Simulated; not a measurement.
CdCl₂ built on the CdCl₂ prototype, relaxed with r2SCAN+rVV10: 12 runs in a PAW code, each a construction of maximally localised Wannier functions. It is trigonal, R-3m (No. 166); a = 3.832 Å, c = 17.471 Å in the conventional setting, 24.69 Å³ an atom. Cd is surrounded by 6 Cl at 2.64 Å; Cl is surrounded by 3 Cd at 2.64 Å. The values are computed, spin-unpolarised, and not measurements.

```
Cd Cl
1.0
     1.91608    1.10625    5.82365
    -1.91608    1.10625    5.82365
     0.00000   -2.21250    5.82365
Cd Cl
1 2
Direct
  0.00000 0.00000 0.00000
  0.25114 0.25114 0.25114
  0.74886 0.74886 0.74886
```

Windows count from the top of the filled bands; a dash means that no such window was set (without an outer window there is no disentanglement). Rows marked drawn have settings drawn at random (some not listed).

```tsv
functional	SCF mesh	trial orbitals	functions	mesh	window (eV)	frozen (eV)	settings	Ω total (Å²)	Ω invariant (Å²)	largest spread (Å²)	least projectability	interpolation miss of the model's filled bands (eV, to the nearest computed level)
PBE	6×6×6	Cl s, Cl p	8	6×6×6	–	–	chosen	10.61	9.65	1.35	0.84	0.006
PBE	6×6×6	Cl s, Cl p	8	4×4×4	–	–	chosen	10.16	9.14	1.30	0.84	0.035
PBE	6×6×6	Cl s, Cl p	8	8×8×8	–	–	chosen	10.78	9.84	1.37	0.84	0.001
PBE	6×6×6	Cl p	6	6×6×6	–	–	chosen	10.66	10.59	1.78	0.81	0.006
PBE	6×6×6	Cd d, Cl p	11	6×6×6	–	–	chosen	11.80	11.58	1.46	0.84	0.006
PBE	6×6×6	Cd d	5	6×6×6	–	–	chosen	4.66	4.62	1.22	0.88	0.001
r2SCAN	6×6×6	Cl s, Cl p	8	6×6×6	–	–	chosen	10.34	9.35	1.33	0.86	0.005
r2SCAN	6×6×6	Cd d, Cl p	11	6×6×6	–	–	chosen	11.53	11.33	1.43	0.86	0.005
HSE06	6×6×6	Cl s, Cl p	8	6×6×6	–	–	chosen	10.02	9.01	1.29	0.87	–
HSE06	6×6×6	Cd d, Cl p	11	6×6×6	–	–	chosen	11.44	11.25	1.41	0.86	–
PBE	6×6×6	Cd d (loose tolerance)	5	6×6×6	–	–	drawn	4.66	4.62	1.22	0.88	0.001
PBE	6×6×6	Cd d	5	3×3×3	–	–	drawn	4.26	4.22	1.09	0.89	0.031
```

For Cl s, Cl p with PBE the spread goes 10.16 Å² (4×4×4), 10.61 Å² (6×6×6), 10.78 Å² (8×8×8): finite differences on a coarse mesh understate it.

Spin-orbit coupling is left out.

Run times: 12 timed runs behind this (inputs of 3 atoms) took 1.8 s to 5.2 min of wall time each (median 3.1 s), on 4 threads of Arm Neoverse V1. Launch command: `dft run input.yaml --threads 4 --pin off --max-ram 3686MiB --backend cpu --events-out ev --progress --plain --runs-dir out`. The hosts were shared, so the times are rough. The program was a development build.
